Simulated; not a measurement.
**NaCmS2 (NaFeO2-type structure)**

Computed with an electronic-structure code (plane waves, PAW, 420 eV cutoff): PBE+U (U_eff = 2 eV on Cm 5f), scalar-relativistic, collinear spin, 3×3×6 k-mesh, Gaussian smearing of 0.05 eV; PAW files: the program's generated set soft_2.

```
CELL_PARAMETERS angstrom
4.07921 2.35513 13.39807
-4.07921 2.35513 13.39807
0.00000 -2.35513 6.69904
ATOMIC_POSITIONS crystal
Na 0.25000 0.25000 0.50000
Cm 0.00000 0.00000 0.00000
S 0.12824 0.12824 0.25648
S 0.37176 0.37176 0.74352
Na 0.25000 0.75000 0.50000
Cm 0.00000 0.50000 0.00000
S 0.12824 0.62824 0.25648
S 0.37176 0.87176 0.74352
Na 0.75000 0.25000 0.50000
Cm 0.50000 0.00000 0.00000
S 0.62824 0.12824 0.25648
S 0.87176 0.37176 0.74352
Na 0.75000 0.75000 0.50000
Cm 0.50000 0.50000 0.00000
S 0.62824 0.62824 0.25648
S 0.87176 0.87176 0.74352
```

The cell came from substitution into a structure type; whether the compound takes it is for experiment to say.

Starting moments: Cm 7.4 μB on each such atom, all parallel.

The run ends ferromagnetic, with site spin moments Cm 6.70 μB.

The cell above (space group R-3m at a tolerance of 0.05 Å) comes from a relaxation within its symmetry on a finer mesh. All atoms were then moved at random (spread 0.15 Å) and the cell was relaxed without symmetry at fixed volume.

Question: Does the structure survive?

Answer: It returns: the energy ends within 0.1 meV/atom of the undisturbed cell and space group R-3m is found again (tolerance 0.05 Å). The test covers only distortions that fit this cell.

No spin–orbit coupling, a notable omission for heavy elements. The program warned that another magnetic order may lie lower. Site moments are of spin, integrated over atomic spheres. Only parallel moments were tried, so the real magnetic order may be another.

Wall-clock times with 16 atoms in the input, where recorded: PBE+U single point, 3.4 min; PBE+U fixed-volume relaxation, 33 min. They ran on 2 threads of Arm Neoverse N1. Launch command: `dft run input.yaml --threads 2 --pin off --max-ram 3072MiB --backend cpu --events-out ev --progress --plain --runs-dir out`. The times give a sense of scale, and aren't a controlled comparison. The hosts were shared, and the program was a development build.
